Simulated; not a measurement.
**Al2CdS4 — 33S NMR of the central transition**

Cell: a Materials Project structure (computed, not necessarily an observed phase), ions relaxed with PBE at fixed cell.

Space group Fd-3m:1 (No. 227); a = 10.2780 Å.

```
site  Wyckoff  site symmetry       x       y       z
  Al      16c           .-3m  0.6250  0.6250  0.1250
  Cd       8b           -43m  0.2500  0.2500  0.7500
   S      32e            .3m  0.6393  0.6393  0.3607
```

One atom of each set is listed; the run and its k-mesh use a cell of 14 atoms with edges of 7.27, 7.27, 7.27 Å.

All values are calculated (DFT, r2SCAN, plane waves and PAW, scalar-relativistic, 500 eV cutoff, Γ-centred 5×5×5 k-points, Fermi–Dirac smearing 0.02 eV), not measured.

33S has I = 3/2 and Q = -69.40 mb (Pyykkö 2018); at 21.1 T its Larmor frequency is ν₀ = 69.0 MHz. Only the quadrupole interaction is simulated: positions count from each site's isotropic chemical shift, and J coupling is left out, as are shift anisotropy and dipolar coupling, which fast spinning averages.

(1) Simulate the second-order pattern (fast magic-angle spinning, Gaussian broadening 0.1 kHz) of site S (3 Al at 2.43 Å, 1 Cd at 2.48 Å).

Results:

(1) The calculation gives C_Q = -1.71 MHz and η = 0.00, so ν_Q = 0.855 MHz and the centre of gravity lies at -15.3 ppm (-1.06 kHz).

```tsv
offset (kHz)	height
-2.758	0
-2.693	1
-2.629	3
-2.564	5
-2.499	5
-2.434	5
-2.370	5
-2.305	5
-2.240	5
-2.175	5
-2.110	5
-2.046	6
-1.981	6
-1.916	6
-1.851	6
-1.786	7
-1.722	19
-1.657	64
-1.592	74
-1.527	54
-1.462	45
-1.398	40
-1.333	38
-1.268	36
-1.203	35
-1.139	35
-1.074	35
-1.009	35
-0.944	35
-0.879	36
-0.815	38
-0.750	40
-0.685	43
-0.620	47
-0.555	55
-0.491	71
-0.426	100
-0.361	68
-0.296	10
-0.232	0
```

An axis of threefold or higher order runs through S, so V_zz lies along it and η is zero.

Without spin–orbit coupling (the program notes it for Cd) the gradients can shift by some per cent, and by up to a factor of two, as the program warns.

Run time: the run behind this (14 atoms in its input) took 40 s (wall time) on one thread of Arm Neoverse V2. Launch command: `dft run input.yaml --threads 1 --pin off --max-ram 2560MiB --backend cpu --events-out ev --progress --plain --runs-dir out`. The host was shared, and the program was a development build.
